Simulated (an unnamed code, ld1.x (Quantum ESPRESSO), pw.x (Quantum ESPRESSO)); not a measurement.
From atom to crystal: TM potential for Nb (Z = 41)

- Element: niobium (Nb)
- Generator: ld1.x (Quantum ESPRESSO) 7.5
- Type: norm-conserving Troullier–Martins (Kleinman–Bylander form)
- Functional: LDA (PW92)
- Relativity: scalar-relativistic
- Frozen core: [Kr]
- Valence charge: 5
- Reference configuration: 4d4 5s1 5p0
- Partial waves: 5s (bound): rc 2.65 bohr; 5p (bound, empty): rc 3.55 bohr; 4d (bound): rc 2.05 bohr
- Local potential: all-electron potential smoothed inside 2.75 bohr (lloc = -1)
- Core correction: Bessel-smoothed model core, default radius (core density twice the valence density)

Atomic tests: cutoffs needed: 35 Ry and 40 Ry (the cutoffs (Ry, on a coarse ladder) from which the occupation-weighted sum of valence levels, in a spherical-Bessel basis at the reference potential, stays within 10 and 1 mRy of its value at 400 Ry); ghost test: no extra level below or beside the all-electron valence levels (s, p, d, f tested) (spherical-Bessel basis up to 400 Ry, 20 bohr box); configuration tests: 1 of 9 tests not solved or not reliable.

Crystal test: fcc Nb in pw.x 7.5, no spin, 14³ k-points, Fermi–Dirac smearing 0.01 Ry, cutoffs 50/200 Ry. The reference is all-electron LAPW (unnamed code) with the same functional, mesh and smearing; V0 and B0 come from Birch–Murnaghan fits to the pressures at five volumes. Errors are pseudo minus all-electron; Δ is the rms difference of the E(V) curves that follow from these fits, minima aligned, over ±6 % about the mean V0. Mesh and smearing are coarse, so the numbers serve the comparison and aren't converged zero-temperature values; the lattice is a test structure that the element need not adopt.

```tsv
V (Å³/atom)	P all-electron (GPa)	P pseudo (GPa)
16.812	10.89	5.11
17.255	5.41	0.13
17.697	0.54	-4.29
18.139	-3.80	-8.23
18.582	-7.66	-11.72
```

All-electron: a0 = 4.141 Å (V0 = 17.75 Å³/atom), B0 = 181.7 GPa.

Pseudopotential: mean pressure error (GPa): -4.88; a0 (Å): 4.103; a0 error (%): -0.91; B0 error (%): +0.4; Δ (meV/atom): 19.3. The largest radius (3.55 bohr) exceeds half the bond length (2.76 bohr), so the spheres overlap, which is one possible source of error among others. This is a poor potential for the solid. Atomic configuration tests: 1 of 9 tests not solved or not reliable. The logarithmic derivative shows an extra or strongly shifted pseudo pole above the reference energy (s near 0.18 Ry).

At the middle volume, how do free energy and pressure move when the wave cutoff is lowered (ecutrho kept at four times it)?

```tsv
cutoff (Ry)	shift of F (meV/atom)	shift of P (GPa)
22	+1463.3	-40.50
30	+180.2	-9.28
40	+3.8	-0.46
```

The run at the middle volume (104 k-points, 8 iterations) took about 5.1 s on one core of a shared host (Neoverse-V2, 96 threads, 742 GiB, load 50).
